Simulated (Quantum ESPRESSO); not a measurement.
The system is TiO.

```
Ti O
1.0
     3.63091    0.00000    0.00000
     0.00000    3.63091    0.00000
     0.00000    0.00000    4.52049
Ti O
2 2
Direct
  0.00000 0.50000 0.00000
  0.50000 0.00000 0.50000
  0.00000 0.00000 0.25000
  0.00000 0.00000 0.75000
```

The cell comes from a database or a generator and needn't be the stable form of this composition.

Base run:

| Quantity | Value |
| --- | --- |
| Program | Quantum ESPRESSO 7.5 |
| Functional | PBE |
| Potentials or basis | GBRV 1.5 PBE |
| Cutoff | 612 eV |
| Density cutoff | 4898 eV |
| k mesh | 5 × 5 × 4 |
| Occupations | gaussian, width 0.05 eV |
| Spin | no spin polarisation |
| Hubbard terms | Ti d U = 2 eV |

Its results: band gap on the k mesh none (metal or under the smearing width); pressure -17.0 GPa.

Task: The run is repeated on the same cell with these changes: spin from no spin polarisation to collinear spin, antiferromagnetic start; magnetic state asked for from nm to afm. What comes out?

Result: Band gap on the k mesh none (metal or under the smearing width); pressure -10.5 GPa; net moment 0.00 μB per cell; site moments Ti +0.72, -0.72; O +0.00 μB.

Caveats: U without spin polarisation on a metal has little footing (some runs).

Timing: of two timed runs behind this (PBE+U single point; inputs of 4 atoms), the shorter needed 12 s of wall time and the longer 54 s, on 2 MPI ranks of Arm Neoverse V2. The hosts were shared with other jobs.
